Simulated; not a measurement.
The calculation used DFT PBE, scalar-relativistic, plane waves, PAW. The final run on the 6-atom cell used 420 eV, a Γ-centred 6×6×10 mesh, 0.10 eV smearing and no spin polarisation.

Energies over the elements count from the elements' standard structures at the same level (O₂ as a molecule), with no fitted energy shifts.

Q: Find a candidate hexagonal metal made of Ba, Bi and O, with a formation energy near −0.80 eV/atom and about 19 Å³ per atom, in a cell of 6 atoms.

A: BaBi2O3, space group P6/mmm (No. 191). Ba has 2 Ba at 3.55 Å, 12 O at 3.55 Å and 6 Bi at 3.56 Å; around Bi lie 6 O at 2.51 Å, 5 Bi at 3.55–3.56 Å and 3 Ba at 3.56 Å; O is surrounded by 4 Bi at 2.51 Å, 4 O at 3.08 Å, 2 O at 3.55 Å and 4 Ba at 3.55 Å.

```
Ba Bi O
1.0
     6.15927    0.00000    0.00000
    -3.07964    5.33409    0.00000
     0.00000    0.00000    3.55085
Ba Bi O
1 2 3
Cartesian
  0.0000 0.0000 1.7754
  0.0000 3.5561 1.7754
  3.0796 1.7780 1.7754
  1.5398 2.6670 0.0000
  -1.5398 2.6670 0.0000
  3.0796 0.0000 0.0000
```

The volume per atom is 19.44 Å³, the density is 8.59 g/cm³ and the formation energy is −0.80 eV/atom. The gap on the 6×6×10 mesh of the 6-atom cell is 0 eV (a metal).

It was reached by relaxing an invented guess, and it needn't be the stable form of this composition. Other answers may fit too; this one was computed.

Spin–orbit coupling, which can matter for Bi, is left out. A structure relaxed within its symmetry needn't be a true minimum.

Wall time of the runs with 6 atoms in the input, where recorded: PBE single point, 5.4 s; PBE cell relaxation (2 runs), 54 to 70 s each. They ran on one thread of Arm Neoverse V1. Launch command: `dft run input.yaml --threads 1 --pin off --max-ram 2560MiB --backend cpu --events-out ev --progress --plain --runs-dir out`. This isn't a like-for-like benchmark. The hosts were shared, so the times are rough. The program was a development build.
